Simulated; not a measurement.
## Relaxing nickel (bcc)

Computed with DFT, PBE, plane waves (420 eV) with PAW, scalar-relativistic.

k-point mesh 11×11×11, Fermi-Dirac smearing 0.05 eV, starting moments 0.80, -0.80 μB. Cell and atoms relax.

Starting structure:

```yaml
crystal:
  lattice:
    - [2.7969054095, 0.0, 0.0]
    - [0.0, 2.7969054095, 0.0]
    - [0.0, 0.0, 2.7969054095]
  atoms:
    - { symbol: Ni, position: [0.0, 0.0, 0.0], spin: 0.8 }
    - { symbol: Ni, position: [0.5, 0.5, 0.5], spin: -0.8 }
hamiltonian:
  xc: pbe
  pseudopotentials:
    kind: paw
    paw:
      Ni: "pseudopotentials/Ni.paw"
basis:
  ecutwfc: 420
  fft_grid_basis: typed
kpoints:
  mp_grid: { grid: [11, 11, 11], shift: [0, 0, 0] }
magnetization:
  spin_polarized: true
scf:
  occupations: { method: fermi_dirac, width: 0.05 }
relax:
  max_steps: 60
  f_tol: 0.01
  cell: {}
```

The pressure at the start is -0.9 GPa. By how much does the volume change?

From 10.94 to 10.89 Å³ per atom, -0.5 %. The final cell has a = 2.793 Å.

How much energy does the relaxation gain?

0.1 meV per atom.

Path of the relaxation (the plane waves are chosen anew near the end, which can shift the energy a little):

```csv
step,E − E(final) (meV/atom),V (Å³/atom),P (GPa),max force (eV/Å)
0,0.14,10.940,-0.90,0.000
1,0.02,10.914,-0.45,0.000
2,-0.02,10.889,0.00,0.000
3,0.00,10.889,0.01,0.000
```

Which magnetic state does it end in?

non-magnetic.

Timing: the PBE relaxation behind this (2 atoms in its input) needed 18 s of wall time on one thread (processor not recorded). The program was a development build.
